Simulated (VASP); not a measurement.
Set up this calculation in VASP 6.6.1, as the native input.

* Task: density of states
* Functional: PBE
* Potentials or basis: VASP PAW PBE potentials, release 64 (Mg, Se)
* Cutoff: 520 eV
* k mesh: 6 × 6 × 1
* Occupations: gaussian, width 0.02 eV
* Spin: no spin polarisation
* Dipole correction: yes
* k mesh for the DOS: 9 × 9 × 1
* Occupations for the DOS: tetrahedron
* Further INCAR settings: ALGO = Fast; EDIFF = 1e-07; NBANDS = 16

MgSe, a sheet with vacuum:

```xyz
4
Lattice="4.3651 0.0000 0.0000 -2.1825 3.7803 0.0000 0.0000 0.0000 31.4125" Properties=species:S:1:pos:R:3 pbc="T T T"
Mg    0.0000    2.5202    7.9288
Mg    2.1825    1.2601   10.0712
Se    2.1825    1.2601    7.3722
Se    0.0000    2.5202   10.6278
```

The cell was built by a generator and needn't be a form met in nature.

The input as run:

POSCAR

```
MgSe
1.0
    4.3650670513      0.0000002887      0.0000000000
   -2.1825337756      3.7802588113      0.0000000000
    0.0000000000      0.0000000000     31.4125000000
Mg Se
2 2
Direct
    0.3333333333      0.6666666667      0.2524077500
    0.6666666667      0.3333333333      0.3206127500
    0.6666666667      0.3333333333      0.2346902500
    0.3333333333      0.6666666667      0.3383302500
```

INCAR.step1

```
PREC     = Accurate       # precision mode
ENCUT    = 520            # plane-wave cutoff, eV
EDIFF    = 1E-7           # SCF threshold, eV
ISMEAR   = 0              # smearing method
SIGMA    = 0.02           # smearing width, eV
LREAL    = False          # projectors in reciprocal space
LASPH    = True           # aspherical terms in the spheres
NELM     = 100            # most SCF steps
ALGO     = Fast           # electronic algorithm
ISIF     = 2              # what is computed and relaxed
LWAVE    = False          # write WAVECAR
LCHARG   = True           # write CHGCAR
LDIPOL   = True         
IDIPOL   = 3            
DIPOL    = 0.5 0.5 0.287
GGA      = PE             # functional
NBANDS   = 16             # bands
```

KPOINTS.step1

```
Automatic mesh
0
Gamma
  6 6 1
```

INCAR.step2

```
PREC     = Accurate       # precision mode
ENCUT    = 520            # plane-wave cutoff, eV
EDIFF    = 1E-7           # SCF threshold, eV
ISMEAR   = -5             # smearing method
SIGMA    = 0.02           # smearing width, eV
LREAL    = False          # projectors in reciprocal space
LASPH    = True           # aspherical terms in the spheres
NELM     = 100            # most SCF steps
ALGO     = Fast           # electronic algorithm
ISIF     = 2              # what is computed and relaxed
LWAVE    = False          # write WAVECAR
LCHARG   = False          # write CHGCAR
LDIPOL   = True         
IDIPOL   = 3            
DIPOL    = 0.5 0.5 0.287
GGA      = PE             # functional
LORBIT   = 11             # projections on sites
NBANDS   = 16             # bands
NEDOS    = 2001           # points of the DOS
ICHARG   = 11             # starting density
```

KPOINTS.step2

```
Automatic mesh
0
Gamma
  9 9 1
```

Potentials or basis: VASP PAW PBE potentials, release 64 (Mg, Se).

Command:

```console
$ cat potpaw_PBE.64/Mg/POTCAR potpaw_PBE.64/Se/POTCAR > POTCAR
$ cp INCAR.step1 INCAR
$ cp KPOINTS.step1 KPOINTS
$ mpirun -np 1 vasp_std > vasp.out
$ cp INCAR.step2 INCAR
$ cp KPOINTS.step2 KPOINTS
$ mpirun -np 1 vasp_std > vasp.out
```

It gave:

- Valence electrons inside the program's atomic spheres: Mg 0.33; Se 3.92

It took 2 min on 1 thread of Intel(R) Xeon(R) 6975P-C (Granite Rapids) (shared host), peak memory 0.53 GiB.
